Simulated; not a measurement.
**BiTe₃ with and without relativity**

```xyz
4
Lattice="2.1538 1.2435 8.3157 -2.1538 1.2435 8.3157 0.0000 -2.4870 8.3157" Properties=species:S:1:pos:R:3 pbc="T T T"
Bi    0.0000    0.0000   15.1485
Te    0.0000    0.0000   19.3739
Te    0.0000    0.0000    0.5601
Te    0.0000    0.0000    4.8704
```

The cell comes from a relaxation on PAW files under the same functional, begun from a database entry that needn't be the ground state.

All-electron LAPW under PBE, with a Γ-centred 10×10×10 k mesh, Fermi–Dirac smearing of 0.05 eV, no spin polarisation. The basis error target is 0.5 meV/atom. The same cell is solved at each level of relativity (Schrödinger's equation, the scalar-relativistic one, Dirac's), and each level may then relax the cell.

| level | P at the cell (GPa) | gap (eV) | relaxed V (Å³/atom) |
| --- | --- | --- | --- |
| scalar-relativistic | 0.01 | 0.00 | 33.41 |
| non-relativistic | ? | 0.00 | 33.99 |
| with spin–orbit coupling | 0.63 | 0.00 | – |

Problem. What belongs in the row "non-relativistic", column "P at the cell (GPa)"?

Solution. 0.82.

Problem. Does scalar relativity shrink or swell this crystal?

Solution. It shrinks it by 1.7 % in volume against the non-relativistic cell.

Problem. How do the Löwdin populations move when relativity is switched off?

Solution. Bi 6s 1.94 → 1.83, Bi 6p 2.90 → 2.96 electrons an atom. The projections hold only the shells that the free atoms fill, so charge of other character is partly counted to these shells and partly left out.

Timing: 5 timed runs behind this (inputs of 4 atoms) took 78 s to 10 min of wall time each (median 1.9 min), on 2 threads of Intel Xeon 6975P-C (Granite Rapids). Launch command: `dft run input.yaml --threads 2 --pin off --max-ram 6144MiB --backend cpu --events-out ev --progress --plain --runs-dir out`. The hosts were shared, so the times are rough. The program was a development build.
